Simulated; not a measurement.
LaAs2, a known structure type with other elements, at an estimated volume

```
La As
1.0
     6.54516    0.00000    0.00000
     0.00000    6.54516    0.00000
     0.00000    0.00000    6.54516
La As
4 8
Direct
  0.00000 0.00000 0.00000
  0.50000 0.00000 0.50000
  0.50000 0.50000 0.00000
  0.00000 0.50000 0.50000
  0.38317 0.38317 0.38317
  0.11683 0.61683 0.88317
  0.88317 0.11683 0.61683
  0.61683 0.88317 0.11683
  0.61683 0.61683 0.61683
  0.88317 0.38317 0.11683
  0.11683 0.88317 0.38317
  0.38317 0.11683 0.88317
```

The numbers come from plane-wave PAW DFT: PBE, no spin polarisation, 420 eV, 5×5×5 Γ-centred k points, fermi-dirac occupations (width 0.1 eV). Nothing was relaxed.

Is there a gap?

It is a metal, with about 11 states/eV a cell as the mean within 0.25 eV of the Fermi level, mostly As p (69 %) and La d (13 %).

What is the formation energy?

-0.05 eV an atom against the elements' usual phases (free molecules for gases, crystals otherwise, with no correction for O₂ or N₂), too near zero to call. Relaxing would lower it.

What do density and ELF say about some of the short contacts?

As–As at 2.65 Å: least valence density 0.37 e/Å³ and ELF 0.59 there. La–As at 2.73 Å: least valence density 0.40 e/Å³ and ELF 0.40 there. Both are smooth PAW fields, read partly inside the augmentation spheres.

Is the cell too large or too small?

The pressure is 21.9 GPa (compression positive), so with the atoms held at these fractions the cell would first expand; the forces are large, so a full relaxation may end otherwise.

Origin: a known structure type with other elements, at an estimated volume, so it need not be a known compound. Caveats: many states at the Fermi level without spin polarisation, so a magnetic state may lie lower; atoms or cell far from equilibrium; f levels without a U or exact exchange are poorly placed.

Cost: the run behind this (12 atoms in its input) took 2.7 min of wall time on one thread of Arm Neoverse V2, with a peak memory of 1.1 GiB. The command was `dft run input.yaml --threads 1 --pin off --max-ram 2560MiB --backend cpu --events-out ev --progress --plain --runs-dir out`. The host was shared, and the program was a development build.
